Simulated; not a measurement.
Level of theory: DFT PBE, scalar-relativistic, plane waves, PAW, and for the lanthanide a 4f-in-core norm-conserving potential. All cells share a 630 eV cutoff and Γ-centred k meshes spaced about 0.3 Å⁻¹ or finer (0.25 for metals, 2π included). No spin polarisation.

Temperature and zero-point effects are left out.

Two forms of Ca4Dy were relaxed alike.

A.

```cif
data_structure
_symmetry_space_group_name_H-M 'P4/mmm'
_symmetry_Int_Tables_number 123
_cell_length_a 4.4692
_cell_length_b 4.4692
_cell_length_c 11.0386
_cell_angle_alpha 90.000
_cell_angle_beta 90.000
_cell_angle_gamma 90.000
_cell_volume 220.48
loop_
_atom_site_label
_atom_site_type_symbol
_atom_site_symmetry_multiplicity
_atom_site_Wyckoff_symbol
_atom_site_fract_x
_atom_site_fract_y
_atom_site_fract_z
_atom_site_occupancy
Ca1 Ca 1 a 0.00000 0.00000 0.00000 1
Ca2 Ca 2 h 0.50000 0.50000 0.80391 1
Ca3 Ca 1 b 0.00000 0.00000 0.50000 1
Dy1 Dy 1 d 0.50000 0.50000 0.50000 1
```

B.

```cif
data_structure
_symmetry_space_group_name_H-M 'P4/mmm'
_symmetry_Int_Tables_number 123
_cell_length_a 4.7106
_cell_length_b 4.7106
_cell_length_c 9.1916
_cell_angle_alpha 90.000
_cell_angle_beta 90.000
_cell_angle_gamma 90.000
_cell_volume 203.96
loop_
_atom_site_label
_atom_site_type_symbol
_atom_site_symmetry_multiplicity
_atom_site_Wyckoff_symbol
_atom_site_fract_x
_atom_site_fract_y
_atom_site_fract_z
_atom_site_occupancy
Ca1 Ca 2 e 0.00000 0.50000 0.50000 1
Ca2 Ca 2 g 0.00000 0.00000 0.18861 1
Dy1 Dy 1 c 0.50000 0.50000 0.00000 1
```

Question: Which form is favoured at zero pressure, and by what margin per atom?

Answer: B is lower, by 119 meV/atom. A has space group P4/mmm (No. 123), 44.1 Å³/atom and no gap on its mesh; B has space group P4/mmm (No. 123), 40.8 Å³/atom and no gap. Counting all near atoms (those within 1.25 times the shortest distance at each site; a plus sign parts nearer from farther groups; a slash parts the counts of unlike sites), A has Ca 4/1+4/8+4, Dy 6 and B has Ca 4+4/9, Dy 8. The denser one is the lower, and pressure would at first widen the difference. Even the lower one lies +0.38 eV/atom against the reference forms of the elements (uncorrected), so neither is stable at this level. In A, Ca on a site of symmetry 4/mmm is surrounded by 8 Ca at 3.83 Å and 4 Ca at 4.47 Å; around Ca on a site of symmetry 4mm lie 1 Dy at 3.35 Å and 4 Ca at 3.83 Å; around Dy lie 4 Ca at 3.16 Å and 2 Ca at 3.35 Å; 1 more site not described. In B, Ca on a site of symmetry mmm is surrounded by 4 Ca at 3.33 Å and 4 Ca at 3.71 Å; Ca on a site of symmetry 4mm has 1 Ca at 3.47 Å, 4 Ca at 3.71 Å and 4 Dy at 3.76 Å; Dy is surrounded by 8 Ca at 3.76 Å. Both come from trial cells of a structure search.

B has imaginary phonons (to 88i cm⁻¹), so it is a saddle point at this level. Other cells relaxed within their symmetry can be saddle points.

The lanthanide is trivalent by construction, without f bands, f moments or other valences.

Wall time of the runs, where recorded: PBE cell relaxation (2 runs, 5 atoms), 3.7 to 4.6 min each on one thread; PBE phonon run, 23 min on 3 threads. They ran on Arm Neoverse N1. Launch command of the longest: `dft run input.yaml --threads 3 --pin off --max-ram 8448MiB --backend cpu --events-out ev --progress --plain --runs-dir out`. Each time covers all that its run computed. The hosts were shared with other jobs. The program was a development build.
